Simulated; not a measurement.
The elements of this relaxed trial crystal are hidden behind letters.

```
lattice vectors (Å)
   2.9006    0.0000    0.0000
  -1.4503    2.5120    0.0000
   0.0000    0.0000   14.6318
fractional positions
X 0.0000 0.0000 0.0000
Z 0.6667 0.3333 0.1870
Z 0.3333 0.6667 0.8130
Z 0.3333 0.6667 0.3440
Z 0.0000 0.0000 0.5000
Z 0.6667 0.3333 0.6560
Q 0.3333 0.6667 0.1147
Q 0.6667 0.3333 0.8853
```

Theory: DFT PBE, scalar-relativistic, plane waves, PAW. Plane waves to 420 eV, a 12×12×2 mesh through Γ for the 8-atom cell and 0.10 eV Gaussian smearing; no spin polarisation.

| Quantity | Value |
| --- | --- |
| Space group | P-3m1 (No. 164) |
| Conventional cell | a = 2.901 Å, c = 14.632 Å |
| Volume per atom | 13.33 Å³ |
| Density | 2.96 g/cm³ |
| Energy over the elements | −1.05 eV/atom |
| Gap on the 12×12×2 mesh of the 8-atom cell | 0 eV (a metal) |

Energies are uncorrected and count from the elements' standard states at the same level.

Task: X is an s-block element of period 3, Z is a p-block element of period 3 and Q is a p-block element of period 2. Which elements are they?

Result: X = Na, Z = Al, Q = O, so the formula is NaAl5O2. Density times volume gives a mean mass of 2.96 × 13.33/1.6605 = 23.8 u per atom, and this set has 23.7 u. Among the elements that the hints allow, noble gases aside, only these give it. Around Na lie 6 O at 2.37 Å and 6 Na at 2.90 Å; Al on a site of symmetry 3m is surrounded by 3 O at 1.98 Å and 9 Al at 2.84–2.90 Å; O has 3 Al at 1.98 Å, 3 Na at 2.37 Å, 6 O at 2.90 Å, 1 Al at 3.36 Å and 3 Al at 3.51 Å; 2 more sites not described.

A structure relaxed within its symmetry needn't be a true minimum. Another cell of the same search, in R-3m, lies 125 meV/atom lower, so this cell isn't the stable form at this level.

Wall-clock times, where recorded: PBE single point (2 runs, 8 atoms), 6.7 to 7 s each; PBE cell relaxation (3 runs, 8 to 16 atoms), 7.3 to 66 s each. They ran on one thread of Intel Xeon 6975P-C (Granite Rapids). Launch command: `dft run input.yaml --threads 1 --pin off --max-ram 2560MiB --backend cpu --events-out ev --progress --plain --runs-dir out`. The times give a sense of scale, and aren't a controlled comparison. The hosts were shared, so the times are rough. The program was a development build.
